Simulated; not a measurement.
Method: DFT PBE, scalar-relativistic, plane waves, PAW. All cells share a 420 eV cutoff and Γ-centred k meshes spaced at most about 0.3 Å⁻¹ (about 0.25 or finer for metals, 2π included). No spin polarisation.

These are static total energies at zero pressure.

Two forms of MoW3 were relaxed alike.

A.

```
CELL_PARAMETERS angstrom
4.49540 0.00000 0.00000
0.00000 4.49540 0.00000
0.00000 0.00000 3.17664
ATOMIC_POSITIONS crystal
Mo 0.00000 0.00000 0.50000
W 0.00000 0.50000 0.00000
W 0.50000 0.50000 0.50000
W 0.50000 0.00000 0.00000
```

B.

```
CELL_PARAMETERS angstrom
3.17771 0.00000 0.00000
0.00000 3.17771 0.00000
0.00000 0.00000 6.35665
ATOMIC_POSITIONS crystal
Mo 0.00000 0.00000 0.00000
W 0.50000 0.50000 0.24909
W 0.00000 0.00000 0.50000
W 0.50000 0.50000 0.75091
```

Question: Which arrangement of the elements on these sites is preferred, and by what margin?

Answer: They are level within the accuracy (under 1 meV/atom apart). The two share one framework of sites and differ in which element sits where. A has Mo and W ordered on bcc sites, space group P4/mmm (No. 123), 16.0 Å³/atom and no gap on its mesh; B has Mo and W ordered on bcc sites, space group P4/mmm (No. 123), 16.0 Å³/atom and no gap. Counting all near atoms (those within 1.25 times the shortest distance at each site; a plus sign parts nearer from farther groups), A and B both have Mo 8+6, W 8+6. Both come from invented guesses. Shaken at random and relaxed again, A came back. Shaken at random and relaxed again, B came back.

The k mesh leaves some 4 meV/atom of noise in the energy of each metallic cell. These runs have no spin–orbit coupling, which can matter for W.
